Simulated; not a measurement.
All numbers below come from DFT PBE, scalar-relativistic, plane waves, PAW. Settings: cutoff 420 eV, Γ-centred meshes spaced at most about 0.3 Å⁻¹, and about 0.25 Å⁻¹ or finer for metals (2π included), Gaussian smearing. No spin polarisation.

Formation energies are uncorrected and refer to the elements' standard structures at the same level (F₂ as a molecule).

All energies are static (0 K, no zero-point motion). Larger cells and other orderings weren't all tried, so the list isn't exhaustive.

A search for Y2F gave 9 distinct relaxed structures. Coordination counts F atoms around Y (those within 1.25 times the shortest such distance or 1.15 times the sum of covalent radii, 1.27 where that leaves under three; a slash parts the counts of unlike sites). Cells relaxed within their symmetry can be saddle points.

Question: What is the best candidate for Y2F?

Answer: The one with the cuprite type, space group Pn-3m (No. 224), reached from: random cell. It has a = 5.309 Å, 24.9 Å³/atom, no gap on the mesh. Y is surrounded by 2 F at 2.30 Å and 12 Y at 3.75 Å; around F lie 4 Y at 2.30 Å. Its energy over the elements is −1.69 eV/atom. Whether it is stable depends on the other phases of the system, which aren't compared here. An observed structure of this formula, if there is one, may be missing.

```
Y F
1.0
     5.30854    0.00000    0.00000
     0.00000    5.30854    0.00000
     0.00000    0.00000    5.30854
Y F
4 2
Direct
  0.75000 0.25000 0.25000
  0.75000 0.75000 0.75000
  0.25000 0.75000 0.25000
  0.25000 0.25000 0.75000
  0.00000 0.00000 0.00000
  0.50000 0.50000 0.50000
```

Question: How much higher is the Pnnm structure with 22.3 Å³/atom and coordination Y 3 (reached from: Rb2O type (P2_1/c), changed on relaxing)?

Answer: 139 meV/atom. It has the anti-CaCl2 type. It has no gap on its mesh.

Question: How much higher is the P4/nmm structure with 23.0 Å³/atom and coordination Y 1/4 (reached from: ThAs2 type (P4/nmm))?

Answer: 205 meV/atom. It has no gap on its mesh.
